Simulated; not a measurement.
# BAs: the cost of one run

Method: DFT PBE, scalar-relativistic, plane waves, PAW.

### 1 The starting structure

The structure is orthorhombic, space group Pnma (No. 62). Conventional cell: a = 5.014 Å, b = 3.269 Å, c = 5.315 Å, α = 90.00°, β = 90.00°, γ = 90.00°. B (site symmetry m) is surrounded by 4 As at 1.88 to 2.08 Å. As (site symmetry m) has 4 B at 1.88 to 2.08 Å as nearest neighbours.

Structure file:

```
CELL_PARAMETERS angstrom
5.01448 0.00000 0.00000
0.00000 3.26857 0.00000
0.00000 0.00000 5.31501
ATOMIC_POSITIONS crystal
B 0.10000 0.25000 0.66000
B 0.40000 0.75000 0.16000
B 0.60000 0.25000 0.84000
B 0.90000 0.75000 0.34000
As 0.72000 0.25000 0.50500
As 0.78000 0.75000 0.00500
As 0.22000 0.25000 0.99500
As 0.28000 0.75000 0.49500
```

The cell is invented: 4-connected net, two elements alternating (Pnma, No. 62). The dimensions are guesses.

### 2 Probe: one point on a coarse mesh

The input, input.yaml:

```yaml
crystal:
  lattice:
    - [5.01447624, 0.0, 0.0]
    - [0.0, 3.26857352, 0.0]
    - [0.0, 0.0, 5.31501493]
  atoms:
    - { symbol: B, position: [0.10000002, 0.25, 0.66] }
    - { symbol: B, position: [0.39999998, 0.75, 0.16] }
    - { symbol: B, position: [0.60000002, 0.25, 0.84] }
    - { symbol: B, position: [0.89999998, 0.75, 0.34] }
    - { symbol: As, position: [0.72, 0.25, 0.505] }
    - { symbol: As, position: [0.78, 0.75, 0.005] }
    - { symbol: As, position: [0.22, 0.25, 0.995] }
    - { symbol: As, position: [0.28, 0.75, 0.495] }
basis:
  ecutwfc: 420
kpoints:
  mp_grid: { grid: [4, 6, 4] }
hamiltonian:
  xc: pbe
scf:
  occupations: { method: gaussian, width: 0.1 }
  lower_state_search: "off"
output:
  forces: true
  stress: true
  eigenvalues: true
```

Command:

```console
$ dft run input.yaml --threads 1 --pin off --max-ram 2560MiB --backend cpu --events-out ev --progress --plain --runs-dir out
```

What time and memory should one allow on 1 thread of Intel Xeon at 2.50GHz (Skylake/Cascade Lake), shared host?

About 14 s, with a peak of 0.41 GiB.
